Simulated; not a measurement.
**Energy ranking of Sn2PbS3 structures**

Method: DFT PBE, scalar-relativistic, plane waves, PAW. All cells share a 420 eV cutoff and Γ-centred k meshes spaced at most about 0.3 Å⁻¹ (2π included). No spin polarisation.

Formation energies are uncorrected and refer to the elements' standard structures at the same level. The references include grey tin.

These are static total energies at zero pressure. The comparison covers the computed candidates alone. No dispersion correction is applied, so the spacing and binding between layers, chains or molecules are poorly described (Cmcm), and this can change margins and order among such cells. These runs have no spin–orbit coupling, which can matter for Pb. Kohn–Sham gaps at this level usually fall short of measured ones. The missing spin–orbit coupling can work the other way here. The reference form of S is held partly by dispersion forces, which this level lacks.

Invented guesses were relaxed alike, and ends that match in structure were merged. ΔE counts from the first row. Coordination counts S atoms around Pb and Sn (those within 1.25 times the shortest such distance or 1.15 times the sum of covalent radii; a plus sign parts nearer from farther groups; the shortest distance is added where it is long for a bond). The ends were matched against large subsets of the Crystallography Open Database and the Materials Project, so a missing match doesn't prove that a structure is unreported.

```tsv
#	reached from	type and space group	atoms	Å³/atom	coordination	ΔE (meV/atom)	gap on mesh (eV)	in databases
1	Pb/Sn ordered on a cell of SnS	Cmcm (No. 63)	12	25.8	Sn 1+4, Pb 1+4	0	0.46	no match
2	Sn and Pb ordered on rock salt sites	P-3m1 (No. 164)	6	25.7	Sn 6 from 2.9 Å, Pb 6 from 3.0 Å	10	0.16	no match
3	Sn and Pb ordered on rock salt sites	I4/mmm (No. 139)	6	25.8	Sn 6, Pb 6	11	0.16	no match
```

The lowest: Space group Cmcm (No. 63), orthorhombic, a = 4.145 Å, b = 11.952 Å, c = 12.516 Å. Sn is surrounded by 1 S at 2.59 Å and 4 S at 2.92–2.94 Å; Pb is surrounded by 1 S at 2.73 Å and 4 S at 2.99 Å; S on a site of symmetry m2m has 1 Pb at 2.73 Å and 4 Sn at 2.94 Å; S on a site of symmetry m is surrounded by 1 Sn at 2.59 Å, 2 Sn at 2.92 Å and 2 Pb at 2.99 Å. Its energy over the elements is −0.465 eV/atom. It lies below the elements, which doesn't yet make it stable against other compounds or structures. An observed structure of this formula, if there is one, may be missing.

```cif
data_structure
_symmetry_space_group_name_H-M 'Cmcm'
_symmetry_Int_Tables_number 63
_cell_length_a 4.1445
_cell_length_b 11.9518
_cell_length_c 12.5164
_cell_angle_alpha 90.000
_cell_angle_beta 90.000
_cell_angle_gamma 90.000
_cell_volume 620.00
loop_
_atom_site_label
_atom_site_type_symbol
_atom_site_symmetry_multiplicity
_atom_site_Wyckoff_symbol
_atom_site_fract_x
_atom_site_fract_y
_atom_site_fract_z
_atom_site_occupancy
Sn1 Sn 8 f 0.50000 0.13071 0.08364 1
Pb1 Pb 4 c 0.50000 0.12640 0.75000 1
S1 S 4 c 0.50000 0.35484 0.75000 1
S2 S 8 f 0.50000 0.34722 0.07913 1
```

The second: Space group P-3m1 (No. 164), trigonal, a = 4.174 Å, c = 10.229 Å. Around Sn lie 6 S at 2.93 Å; Pb has 6 S at 3.00 Å; around S on a site of symmetry 3m lie 3 Sn at 2.93 Å and 3 Pb at 3.00 Å; around S on a site of symmetry -3m lie 6 Sn at 2.93 Å. Counting S atoms around Pb and Sn, the first has Sn 1+4, Pb 1+4 and the second has Sn 6 from 2.9 Å, Pb 6 from 3.0 Å. Cells relaxed within their symmetry can be saddle points. Some candidate types were left out of the draw beforehand, so a known form may be missing.
